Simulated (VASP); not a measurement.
# ZrO2 (Fm-3m) in VASP: further runs, part 2 of 2

VASP 6.6.1. The steps go on from the part before.

**3. Band structure, PBE, non-collinear spin, zero start, spin-orbit coupling**

Contents of POSCAR:

```
ZrO2                                    
1.0
   -0.0000000000      2.5585688976      2.5585688976
    2.5585688976     -0.0000000000      2.5585688976
    2.5585688976      2.5585688976     -0.0000000000
  Zr              O             
     1     2
Direct
     0.0000000000000000    0.0000000000000000    0.0000000000000000
     0.2500000000000000    0.2500000000000000    0.2500000000000000
     0.7500000000000000    0.7500000000000000    0.7500000000000000
```

Contents of INCAR.step1:

```
PREC = Accurate
ENCUT = 520
EDIFF = 1E-6
ISMEAR = 0
SIGMA = 0.02
LREAL = F
LASPH = T
NELM = 60
ALGO = Normal
ISIF = 2
LWAVE = F
LCHARG = T
MAGMOM = 0 0 0 0 0 0 0 0 0
LORBIT = 11
LSORBIT = T
GGA_COMPAT = F
LMAXMIX = 4
GGA = PE
NBANDS = 37
```

Contents of KPOINTS.step1:

```
regular mesh
0
Gamma
  10 10 10
```

Contents of INCAR.step2:

```
PREC = Accurate
ENCUT = 520
EDIFF = 1E-6
ISMEAR = 0
SIGMA = 0.05
LREAL = F
LASPH = T
NELM = 60
ALGO = Normal
ISIF = 2
LWAVE = F
LCHARG = F
MAGMOM = 0 0 0 0 0 0 0 0 0
LORBIT = 11
LSORBIT = T
GGA_COMPAT = F
LMAXMIX = 4
GGA = PE
NBANDS = 37
ICHARG = 11
```

Contents of KPOINTS.step2:

```
path GXWKGLUWLK,UX
15
line-mode
reciprocal
 0.0000000000  0.0000000000  0.0000000000  G
 0.5000000000  0.0000000000  0.5000000000  X

 0.5000000000  0.0000000000  0.5000000000  X
 0.5000000000  0.2500000000  0.7500000000  W

 0.5000000000  0.2500000000  0.7500000000  W
 0.3750000000  0.3750000000  0.7500000000  K

 0.3750000000  0.3750000000  0.7500000000  K
 0.0000000000  0.0000000000  0.0000000000  G

 0.0000000000  0.0000000000  0.0000000000  G
 0.5000000000  0.5000000000  0.5000000000  L

 0.5000000000  0.5000000000  0.5000000000  L
 0.6250000000  0.2500000000  0.6250000000  U

 0.6250000000  0.2500000000  0.6250000000  U
 0.5000000000  0.2500000000  0.7500000000  W

 0.5000000000  0.2500000000  0.7500000000  W
 0.5000000000  0.5000000000  0.5000000000  L

 0.5000000000  0.5000000000  0.5000000000  L
 0.3750000000  0.3750000000  0.7500000000  K

 0.6250000000  0.2500000000  0.6250000000  U
 0.5000000000  0.0000000000  0.5000000000  X
```

Potentials or basis: VASP PAW PBE potentials, release 64 (Zr_sv, O).

The run is started by

```
$ cat potpaw_PBE.64/Zr_sv/POTCAR potpaw_PBE.64/O/POTCAR > POTCAR
$ cp INCAR.step1 INCAR
$ cp KPOINTS.step1 KPOINTS
$ mpirun -np 1 vasp_ncl > vasp.out
$ cp INCAR.step2 INCAR
$ cp KPOINTS.step2 KPOINTS
$ mpirun -np 1 vasp_ncl > vasp.out
```

OUTCAR:

```text
PREC = Accurate
   ENCUT = 520
   EDIFF = 1E-6
   ISMEAR = 0
   LREAL = F
   LASPH = T
   NELM = 60
   ISIF = 2
   LORBIT = 11
   LSORBIT = T
   GGA = PE
   ICHARG = 11

 ion  position               nearest neighbor table
   1  0.000  0.000  0.000-   3 2.22   3 2.22   3 2.22   2 2.22   3 2.22   2 2.22   2 2.22   2 2.22

   2  0.250  0.250  0.250-   1 2.22   1 2.22   1 2.22   1 2.22
   3  0.750  0.750  0.750-   1 2.22   1 2.22   1 2.22   1 2.22

  LATTYP: Found a face centered cubic cell.
 ALAT       =     5.1171377952

  Lattice vectors:

 A1 = (   0.0000000000,   2.5585688976,   2.5585688976)
 A2 = (   2.5585688976,   0.0000000000,   2.5585688976)
 A3 = (   2.5585688976,   2.5585688976,   0.0000000000)

Analysis of symmetry for initial positions (statically):
=====================================================================
 Subroutine PRICEL returns:
 Original cell was already a primitive cell.

 Routine SETGRP: Setting up the symmetry group for a
 face centered cubic supercell.

 Subroutine GETGRP returns: Found 48 space group operations
 (whereof 48 operations were pure point group operations)
 out of a pool of 48 trial point group operations.

The static configuration has the point symmetry O_h .

Analysis of symmetry for dynamics (positions and initial velocities):
=====================================================================
 Subroutine PRICEL returns:
 Original cell was already a primitive cell.

 Routine SETGRP: Setting up the symmetry group for a
 face centered cubic supercell.

 Subroutine GETGRP returns: Found 48 space group operations
 (whereof 48 operations were pure point group operations)
 out of a pool of 48 trial point group operations.

The dynamic configuration has the point symmetry O_h .

Analysis of structural, dynamic, and magnetic symmetry:
[... 1120 lines left out ...]

 POSITION                                       TOTAL-FORCE (eV/Angst)
 -----------------------------------------------------------------------------------
      0.00000      0.00000      0.00000        -0.000000     -0.000000     -0.000000
      1.27928      1.27928      1.27928        -0.000000     -0.000000     -0.000000
      3.83785      3.83785      3.83785         0.000000      0.000000      0.000000
 -----------------------------------------------------------------------------------
    total drift:                                0.000000      0.000000      0.000000

  FREE ENERGIE OF THE ION-ELECTRON SYSTEM (eV)
  ---------------------------------------------------
  free  energy   TOTEN  =       -28.0532991580 eV

  energy  without entropy=      -28.0532991579  energy(sigma->0) =      -28.05329916

 Spin-Orbit-Coupling matrix elements

 Ion:    1  E_soc:     -0.1322839
 l=   1
     0.0000000    -0.0217344    -0.0217344
    -0.0217344     0.0000000    -0.0217344
    -0.0217344    -0.0217344     0.0000000
 l=   2
     0.0000000    -0.0000749     0.0000000    -0.0000749    -0.0002380
    -0.0000749     0.0000000    -0.0001785    -0.0000749    -0.0000595
     0.0000000    -0.0001785     0.0000000    -0.0001785     0.0000000
    -0.0000749    -0.0000749    -0.0001785     0.0000000    -0.0000595
    -0.0002380    -0.0000595     0.0000000    -0.0000595     0.0000000
 l=   3
     0.0000000     0.0000000     0.0000000     0.0000000     0.0000000     0.0000000     0.0000000
     0.0000000     0.0000000     0.0000000     0.0000000     0.0000000     0.0000000     0.0000000
     0.0000000     0.0000000     0.0000000     0.0000000     0.0000000     0.0000000     0.0000000
     0.0000000     0.0000000     0.0000000     0.0000000     0.0000000     0.0000000     0.0000000
[... 29 lines left out ...]
 l=   2
     0.0000000     0.0000000     0.0000000     0.0000000     0.0000000
     0.0000000     0.0000000     0.0000000     0.0000000     0.0000000
     0.0000000     0.0000000     0.0000000     0.0000000     0.0000000
     0.0000000     0.0000000     0.0000000     0.0000000     0.0000000
     0.0000000     0.0000000     0.0000000     0.0000000     0.0000000
 l=   3
     0.0000000     0.0000000     0.0000000     0.0000000     0.0000000     0.0000000     0.0000000
     0.0000000     0.0000000     0.0000000     0.0000000     0.0000000     0.0000000     0.0000000
     0.0000000     0.0000000     0.0000000     0.0000000     0.0000000     0.0000000     0.0000000
     0.0000000     0.0000000     0.0000000     0.0000000     0.0000000     0.0000000     0.0000000
     0.0000000     0.0000000     0.0000000     0.0000000     0.0000000     0.0000000     0.0000000
     0.0000000     0.0000000     0.0000000     0.0000000     0.0000000     0.0000000     0.0000000
     0.0000000     0.0000000     0.0000000     0.0000000     0.0000000     0.0000000     0.0000000

 total charge

# of ion       s       p       d       tot
------------------------------------------
    1        2.162   6.053   1.231   9.446
    2        1.555   3.570   0.000   5.125
    3        1.555   3.570   0.000   5.125
--------------------------------------------------
tot          5.271  13.193   1.231  19.696

 magnetization (x)

# of ion       s       p       d       tot
------------------------------------------
    1        0.000  -0.000  -0.000  -0.000
    2       -0.000   0.000   0.000  -0.000
    3       -0.000   0.000   0.000  -0.000
--------------------------------------------------
tot         -0.000  -0.000  -0.000  -0.000

 magnetization (y)

# of ion       s       p       d       tot
------------------------------------------
    1       -0.000   0.000  -0.000  -0.000
    2        0.000   0.000   0.000   0.000
    3       -0.000   0.000   0.000  -0.000
--------------------------------------------------
tot         -0.000   0.000  -0.000  -0.000

 magnetization (z)

# of ion       s       p       d       tot
------------------------------------------
    1        0.000   0.000   0.000   0.000
    2        0.000  -0.000   0.000  -0.000
    3       -0.000  -0.000   0.000  -0.000
--------------------------------------------------
tot         -0.000  -0.000   0.000  -0.000
```

Wall time 3 min (1 thread of Intel Xeon 6975P-C (Granite Rapids), shared host); peak memory 0.41 GiB.

Results:

```
Net moment : 0.00 μB per cell
```

Moments on the atoms (μB; x, y, z):
```
Zr  0.00 0.00 0.00
O   0.00 0.00 0.00
O   0.00 0.00 0.00
```

Caveat: the log is that of the step along the path at fixed density, whose energy, stress, charges and moments have no meaning.

**4. Band structure, HSE06**

POSCAR is that of step 3.

Contents of INCAR.step1:

```
PREC = Accurate
ENCUT = 520
EDIFF = 1E-5
ISMEAR = 0
SIGMA = 0.02
LREAL = F
LASPH = T
NELM = 60
ALGO = Normal
ISIF = 2
LWAVE = T
LCHARG = F
LMAXMIX = 4
NBANDS = 19
GGA = PE
```

Contents of INCAR.step2:

```
PREC = Accurate
ENCUT = 520
EDIFF = 1E-6
ISMEAR = 0
SIGMA = 0.02
LREAL = F
LASPH = T
NELM = 60
ALGO = Normal
ISIF = 2
LWAVE = F
LCHARG = F
LMAXMIX = 4
GGA = PE
LHFCALC = T
HFSCREEN = 0.2
PRECFOCK = Fast
NBANDS = 19
ISTART = 1
```

Contents of KPOINTS:

```
regular mesh
0
Gamma
  8 8 8
```

Contents of KPOINTS_OPT:

```
path GXWKGLUWLK,UX
10
line-mode
reciprocal
 0.0000000000  0.0000000000  0.0000000000  G
 0.5000000000  0.0000000000  0.5000000000  X

 0.5000000000  0.0000000000  0.5000000000  X
 0.5000000000  0.2500000000  0.7500000000  W

 0.5000000000  0.2500000000  0.7500000000  W
 0.3750000000  0.3750000000  0.7500000000  K

 0.3750000000  0.3750000000  0.7500000000  K
 0.0000000000  0.0000000000  0.0000000000  G

 0.0000000000  0.0000000000  0.0000000000  G
 0.5000000000  0.5000000000  0.5000000000  L

 0.5000000000  0.5000000000  0.5000000000  L
 0.6250000000  0.2500000000  0.6250000000  U

 0.6250000000  0.2500000000  0.6250000000  U
 0.5000000000  0.2500000000  0.7500000000  W

 0.5000000000  0.2500000000  0.7500000000  W
 0.5000000000  0.5000000000  0.5000000000  L

 0.5000000000  0.5000000000  0.5000000000  L
 0.3750000000  0.3750000000  0.7500000000  K

 0.6250000000  0.2500000000  0.6250000000  U
 0.5000000000  0.0000000000  0.5000000000  X
```

The run is started by

```
$ cat potpaw_PBE.64/Zr_sv/POTCAR potpaw_PBE.64/O/POTCAR > POTCAR
$ cp INCAR.step1 INCAR
$ mpirun -np 1 vasp_std > vasp.out
$ cp INCAR.step2 INCAR
$ mpirun -np 1 vasp_std > vasp.out
```

Wall time 2.6 h (1 thread of Intel Xeon 6975P-C (Granite Rapids), shared host); peak memory 0.39 GiB.

It converged, with:

| Property | Result |
| --- | --- |
| Free energy | -34.6312 eV |
| Pressure | -6.5 GPa |
| Band gap on the k mesh | 4.94 eV, indirect (least direct gap 5.32 eV) |
| Band gap along the path | 4.94 eV, indirect (least direct gap 5.32 eV) |

Levels at the corners of the path, in eV from the valence-band top:
```csv
point,band 10,band 11,band 12,band 13,band 14,band 15
Γ,-0.58,-0.58,-0.58,4.94,4.94,8.00
X,-1.58,-1.58,0.00,5.32,6.45,7.36
X,-1.58,-1.58,0.00,5.32,6.45,7.36
W,-2.57,-1.44,-0.21,6.01,6.26,7.83
W,-2.57,-1.44,-0.21,6.01,6.26,7.83
K,-2.33,-1.30,-0.35,5.57,6.42,7.72
K,-2.33,-1.30,-0.35,5.57,6.42,7.72
Γ,-0.58,-0.58,-0.58,4.94,4.94,8.00
Γ,-0.58,-0.58,-0.58,4.94,4.94,8.00
L,-2.71,-1.80,-1.80,5.60,5.60,7.64
L,-2.71,-1.80,-1.80,5.60,5.60,7.64
U,-2.33,-1.30,-0.35,5.57,6.42,7.72
U,-2.33,-1.30,-0.35,5.57,6.42,7.72
W,-2.57,-1.44,-0.21,6.01,6.26,7.83
W,-2.57,-1.44,-0.21,6.01,6.26,7.83
L,-2.71,-1.80,-1.80,5.60,5.60,7.64
L,-2.71,-1.80,-1.80,5.60,5.60,7.64
K,-2.33,-1.30,-0.35,5.57,6.42,7.72
U,-2.33,-1.30,-0.35,5.57,6.42,7.72
X,-1.58,-1.58,0.00,5.32,6.45,7.36
```

Caveat: the PAW data sets were made with another functional, which shifts forces and pressure a little.

**5. Band structure, r2SCAN**

Contents of INCAR:

```
PREC = Accurate
ENCUT = 520
EDIFF = 1E-6
ISMEAR = 0
SIGMA = 0.02
LREAL = F
LASPH = T
NELM = 60
ALGO = Normal
ISIF = 2
LWAVE = F
LCHARG = F
LMAXMIX = 4
METAGGA = R2SCAN
LMIXTAU = T
NBANDS = 19
```

Contents of KPOINTS:

```
regular mesh
0
Gamma
  10 10 10
```

POSCAR is that of step 4.

Changes to KPOINTS_OPT since step 4:

```diff
@@ -1,3 +1,3 @@
 path GXWKGLUWLK,UX
-10
+15
 line-mode
```

The run is started by

```
$ cat potpaw_PBE.64/Zr_sv/POTCAR potpaw_PBE.64/O/POTCAR > POTCAR
$ mpirun -np 1 vasp_std > vasp.out
```

It took 2.4 min on 1 thread of Intel Xeon 6975P-C (Granite Rapids), shared host; peak memory 0.2 GiB.

The run converged. Its results:

| Property | Result |
| --- | --- |
| Free energy | -45.8511 eV |
| Pressure | -3.7 GPa |
| Band gap on the k mesh | 3.82 eV, indirect (least direct gap 4.21 eV) |
| Band gap along the path | 3.82 eV, indirect (least direct gap 4.21 eV) |

Levels at the corners of the path, in eV from the valence-band top:
```tsv
point	band 8	band 9	band 10	band 11	band 12	band 13	band 14	band 15	band 16	band 17
Γ	-5.23	-5.23	-0.54	-0.54	-0.54	3.82	3.82	7.05	9.77	9.77
X	-3.20	-3.20	-1.50	-1.50	0.00	4.21	5.16	6.23	7.67	7.67
X	-3.20	-3.20	-1.50	-1.50	0.00	4.21	5.16	6.23	7.67	7.67
W	-4.65	-2.40	-2.40	-1.36	-0.21	4.83	5.01	6.69	6.69	7.81
W	-4.65	-2.40	-2.40	-1.36	-0.21	4.83	5.01	6.69	6.69	7.81
K	-3.63	-3.10	-2.19	-1.21	-0.34	4.43	5.16	6.57	7.10	7.94
K	-3.63	-3.10	-2.19	-1.21	-0.34	4.43	5.16	6.57	7.10	7.94
Γ	-5.23	-5.23	-0.54	-0.54	-0.54	3.82	3.82	7.05	9.77	9.77
Γ	-5.23	-5.23	-0.54	-0.54	-0.54	3.82	3.82	7.05	9.77	9.77
L	-4.19	-2.56	-2.48	-1.66	-1.66	4.42	4.42	6.47	8.87	8.87
L	-4.19	-2.56	-2.48	-1.66	-1.66	4.42	4.42	6.47	8.87	8.87
U	-3.63	-3.10	-2.19	-1.21	-0.34	4.43	5.16	6.57	7.10	7.94
U	-3.63	-3.10	-2.19	-1.21	-0.34	4.43	5.16	6.57	7.10	7.94
W	-4.65	-2.40	-2.40	-1.36	-0.21	4.83	5.01	6.69	6.69	7.81
W	-4.65	-2.40	-2.40	-1.36	-0.21	4.83	5.01	6.69	6.69	7.81
L	-4.19	-2.56	-2.48	-1.66	-1.66	4.42	4.42	6.47	8.87	8.87
L	-4.19	-2.56	-2.48	-1.66	-1.66	4.42	4.42	6.47	8.87	8.87
K	-3.63	-3.10	-2.19	-1.21	-0.34	4.43	5.16	6.57	7.10	7.94
U	-3.63	-3.10	-2.19	-1.21	-0.34	4.43	5.16	6.57	7.10	7.94
X	-3.20	-3.20	-1.50	-1.50	0.00	4.21	5.16	6.23	7.67	7.67
```

Caveat: the PAW data sets were made with another functional, which shifts forces and pressure a little. r2SCAN opens gaps a little over a GGA but as a rule still falls short of measured ones.

**6. The runs side by side**

| level | spin | k mesh | grid for exact exchange (PRECFOCK) | screening parameter | gap on the mesh (eV) | pressure (GPa) |
| --- | --- | --- | --- | --- | --- | --- |
| PBE | off | 10 × 10 × 10 | - | - | 3.31 | - |
| PBE | non-collinear, zero start, SOC | 10 × 10 × 10 | - | - | - | - |
| HSE06 | off | 8 × 8 × 8 | Fast | 0.2 1/A | 4.94 | -6.5 |
| r2SCAN | off | 10 × 10 × 10 | - | - | 3.82 | -3.7 |

Alike in all rows: task band structure; potentials or basis VASP PAW PBE potentials, release 64 (Zr_sv, O); cell as given; cutoff (eV) 520; smearing gaussian 0.02 eV.

On the cell as given the gap runs from 3.31 eV (PBE) to 4.94 eV (HSE06); the meshes differ, which moves gaps too.

Caveats: the PAW data sets were made with another functional, which shifts forces and pressure a little (some runs).

Absolute energies hang on the potentials; compare differences alone.
